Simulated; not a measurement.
# Structure search: one Sn3S5 candidate

Method: DFT PBE, scalar-relativistic, plane waves, PAW. Cutoff 420 eV, Gaussian smearing, Γ-centred meshes. Cell and atoms relax first on a coarse mesh, the cell is then made exact in the group found at 0.06 to 0.08 Å, and last on a converged mesh; the steps can't lower the symmetry of their start. No spin polarisation.

A trial structure of Sn3S5 was built thus: random cell by space group and Wyckoff sites (R32, No. 155). Lengths were set from tabulated atomic sizes, so they are only a guess.

```cif
data_structure
_symmetry_space_group_name_H-M 'R32:H'
_symmetry_Int_Tables_number 155
_cell_length_a 7.2624
_cell_length_b 7.2624
_cell_length_c 13.7308
_cell_angle_alpha 90.000
_cell_angle_beta 90.000
_cell_angle_gamma 120.000
_cell_volume 627.18
loop_
_atom_site_label
_atom_site_type_symbol
_atom_site_symmetry_multiplicity
_atom_site_Wyckoff_symbol
_atom_site_fract_x
_atom_site_fract_y
_atom_site_fract_z
_atom_site_occupancy
Sn1 Sn 9 e 0.53824 0.66667 0.16667 1
S1 S 9 e 0.83939 0.66667 0.16667 1
S2 S 6 c 0.33333 0.66667 0.08149 1
```

Energies over the elements count from the elements' standard structures at the same level, with no fitted energy shifts. The references include grey tin.

Problem. What does it relax into?

Solution. The symmetry stays R32 (No. 155). The volume per atom grows by 33.5 %, from 26.1 to 34.9 Å³. The shortest distance goes from 1.89 Å (Sn–S) to 2.58 Å (Sn–S). The ratio c/a of the conventional cell changes by a factor of 1.18. Conventional cell: a = 7.559 Å, c = 16.914 Å. Sn is surrounded by 5 S at 2.58–2.66 Å and 2 Sn at 3.38 Å; around S on a site of symmetry 2 lie 3 Sn at 2.58–2.66 Å; S on a site of symmetry 3 is surrounded by 3 Sn at 2.64 Å.

```cif
data_structure
_symmetry_space_group_name_H-M 'P 1'
_symmetry_Int_Tables_number 1
_cell_length_a 7.1299
_cell_length_b 7.1299
_cell_length_c 7.1299
_cell_angle_alpha 64.024
_cell_angle_beta 64.024
_cell_angle_gamma 64.024
_cell_volume 279.00
loop_
_atom_site_label
_atom_site_type_symbol
_atom_site_fract_x
_atom_site_fract_y
_atom_site_fract_z
_atom_site_occupancy
Sn1 Sn 0.75831 0.24169 0.50000 1
Sn2 Sn 0.50000 0.75831 0.24169 1
Sn3 Sn 0.24169 0.50000 0.75831 1
S1 S 0.09972 0.90028 0.50000 1
S2 S 0.50000 0.09972 0.90028 1
S3 S 0.90028 0.50000 0.09972 1
S4 S 0.39482 0.39482 0.39482 1
S5 S 0.60518 0.60518 0.60518 1
```

Problem. How does it come out in energy, and is it a metal?

Solution. The formation energy is −0.11 eV/atom and the gap on the 6×6×6 mesh of the 8-atom cell is 0 eV (a metal).

The last run used Gaussian smearing of 0.10 eV. No dispersion correction is applied, so the spacing and binding between layers, chains or molecules are poorly described. The reference form of S is held partly by dispersion forces, which this level lacks. A later test with randomly moved atoms led to a structure 21 meV/atom lower, so this end is a saddle point or a shallow minimum. Another cell of the same search, in P1, lies 21 meV/atom lower, so this cell isn't the stable form at this level.

Cost: 3 of the runs behind this (PBE cell relaxation; inputs of 8 atoms) took 56 s to 4.4 min of wall time each, on 1 to 4 threads of Intel Xeon Platinum 8259CL (Skylake/Cascade Lake). Launch command of the longest: `dft run input.yaml --threads 1 --pin off --max-ram 2560MiB --backend cpu --events-out ev --progress --plain --runs-dir out`. The hosts were shared with other jobs. The program was a development build.
